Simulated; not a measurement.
An input for a plane-wave PAW code:

```yaml
crystal:
  lattice:
    - [0.0, 2.7792911267, 2.7792911267]
    - [2.7792911267, 0.0, 2.7792911267]
    - [2.7792911267, 2.7792911267, 0.0]
  atoms:
    - { symbol: Th, position: [0.0, 0.0, 0.0] }
    - { symbol: "N", position: [0.25, 0.25, 0.25] }
basis:
  ecutwfc: 500
  ecutrho_ratio: 4
kpoints:
  mp_grid: { grid: [10, 10, 10] }
hamiltonian:
  xc: r2scan
scf:
  occupations: { method: gaussian, width: 0.05 }
output:
  forces: true
  stress: true
  eigenvalues: true
```

This is a trial structure; measured cells of the compound in the Crystallography Open Database are in space group Fm-3m (rock salt).

**Question.** Before reading the output: what should come out?

**Answer.** Pressure -0.1 GPa, gap on the mesh zero (metallic) (r²SCAN, scalar-relativistic).

The output:

```
Pseudopotentials: kind: paw
Pseudopotential: Th, paw, valence charge 12, recommended cutoff 500 eV (meta_gga), Th.paw
Pseudopotential: N, paw, valence charge 5, recommended cutoff 500 eV (meta_gga), N.paw
Crystal: 2 atoms, lattice volume = 42.937 Å³
Basis set: ecut = 500 eV, 1067 PW (Γ), exchange–correlation on 120×120×120 points (64 copies of the dense FFT grid, shifted against one another)
Bands: 13, of which v1, the nominal top of the filled ones, is band 9 counted from 1 (8 counted from 0)
Symmetry: 24 space group operations
Space group: F-43m (ITA 216), of the structure as read, at distance tolerance 3.5e-5 Å
k-points: 47 of 1000 (time reversal used)
Initial density: superposition of atomic densities (neutral atoms: chi_scale 0, normalization atom), corrected by the library's trained network
Initial wavefunctions: pseudopotential atomic-orbital guess
Functional: x = r2scan, c = r2scan; τ floored in thin density (d = 2e-4 eV/Å³)
```

```
SCF iter   1: F=—  HF=-13632.028400 eV  |F-HF|=—  |Δ(HF+E_count)|=         —  Δρ=8.81e-3  dr2=4.13e-2  dr2_τ=8.43e-2
SCF iter   2: F=—  HF=-13632.099668 eV  |F-HF|=—  |Δ(HF+E_count)|=   7.13e-2  Δρ=5.55e-3  dr2=1.35e-2  dr2_τ=4.25e-4
SCF iter   3: F=—  HF=-13632.103257 eV  |F-HF|=—  |Δ(HF+E_count)|=   3.59e-3  Δρ=1.69e-3  dr2=1.72e-3  dr2_τ=6.86e-5
SCF iter   4: F=—  HF=-13632.103723 eV  |F-HF|=—  |Δ(HF+E_count)|=   4.66e-4  Δρ=1.40e-3  dr2=1.04e-3  dr2_τ=1.18e-4
SCF iter   5: F=—  HF=-13632.103633 eV  |F-HF|=—  |Δ(HF+E_count)|=   9.00e-5  Δρ=3.58e-4  dr2=1.02e-4  dr2_τ=6.18e-6
SCF iter   6: F=—  HF=-13632.103643 eV  |F-HF|=—  |Δ(HF+E_count)|=   9.90e-6  Δρ=1.15e-4  dr2=7.68e-6  dr2_τ=1.73e-7
SCF iter   7: F=—  HF=-13632.103647 eV  |F-HF|=—  |Δ(HF+E_count)|=   3.95e-6  Δρ=2.79e-5  dr2=3.67e-7  dr2_τ=8.84e-9
SCF iter   8: F=-13632.103647 eV  HF=-13632.103647 eV  |F-HF|=4.46e-9  |Δ(HF+E_count)|=   2.85e-7  Δρ=4.62e-6  dr2=9.11e-9  dr2_τ=3.67e-10
```

```
SCF 1 converged in 8 iterations: F = -13632.103647 eV  dr2 = 9.11e-9
SCF converged after 8 iterations
Free energy (F): -13632.103647 eV
E sigma→0 (E₀):  -13632.098954 eV
Entropy (-TS):   -0.009386 eV (-4.693 meV/atom)
Fermi energy:    13.486211 eV
--- Per-component energies (eV) ---
  E_band       = -15.301279
  E_kinetic    = 356.609217
  E_local      = -606.493543  (includes V_loc(G=0)·N_el)
  E_nonlocal   = 203.075934
  E_hartree    = 179.399891
  E_xc         = -432.428087
  E_vxc        = -279.879691  (∫ρ·V_xc dr)
  E_paw        = -12204.106493  (= ΣΔE_a)
  E_vpaw       = -62.214603  (= ΣTr[D̂ρ^β])
  E_aug_tail   = 0.000019  (compensation charges beyond the density's cutoff)
  E_vtau       = 14.801733  (kinetic-family band-sum trace: ∫τ·v_τ [+ j·A + Jᵃ·Aᵃ] dr)
  E_ewald      = -1128.269432
  E_core_change = 0.118235  (= ΣΔE_core)
  E_smearing   = -0.009386  (= −TS)
--- Forces (eV/Å), atoms counted from 1 ---
  atom   1  Th     0.00000000     0.00000000     0.00000000
  atom   2  N      0.00000000     0.00000000     0.00000000
--- Stress (GPa, compression-positive) ---
       -0.071159       0.000000       0.000000
        0.000000      -0.071159       0.000000
        0.000000       0.000000      -0.071159
  P = ⅓ Tr σ = -0.0712 GPa (-0.712 kbar)
```

Spin–orbit coupling, which matters for such heavy elements, is left out. The cell is a metal with an odd number of electrons, and spin polarisation wasn't tried.

Of two timed runs behind this (r2SCAN single point; inputs of 2 atoms), the shorter took 2.8 s of wall time and the longer 17 s, on 2 threads of Arm Neoverse V2. Launch command: `dft run input.yaml --threads 2 --pin off --max-ram 3072MiB --backend cpu --events-out ev --progress --plain --runs-dir out`. The hosts were shared, so the times are rough. The program was a development build.
